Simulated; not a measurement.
YAs: from a first guess to the relaxed zincblende type

First guess:

```yaml
crystal:
  lattice:
    - [0.00000, 3.21951, 3.21951]
    - [3.21951, 0.00000, 3.21951]
    - [3.21951, 3.21951, 0.00000]
  atoms:
    - { symbol: Y, position: [0.00000, 0.00000, 0.00000] }
    - { symbol: As, position: [0.25000, 0.25000, 0.25000] }
```

All numbers below come from DFT, PBE, PAW with the program's default frozen-core files, scalar-relativistic.

Cell and atoms relax within the symmetry of the start on a 9×9×9 k mesh with 0.03 eV Fermi–Dirac smearing.

The start is built from a prototype, known or not as a phase of this compound; the cutoff is 420 eV.

(1) What is the pressure of the first guess?

(2) What does it relax to?

(3) How much energy does the relaxation release?

Results:

(1) 0.73 GPa.

(2) a = 6.471 Å, b = 6.471 Å, c = 6.471 Å, α = 90.00°, β = 90.00°, γ = 90.00° (conventional cell), 33.87 Å³ per atom:
```xyz
2
Lattice="0.0000 3.2353 3.2353 3.2353 0.0000 3.2353 3.2353 3.2353 0.0000" Properties=species:S:1:pos:R:3 pbc="T T T"
Y     0.0000    0.0000    0.0000
As    1.6177    1.6177    1.6177
```

(3) 1 meV/atom.

Cost: the run behind this (2 atoms in its input) needed 14 s (wall time) on one thread (processor not recorded). The program was a development build.
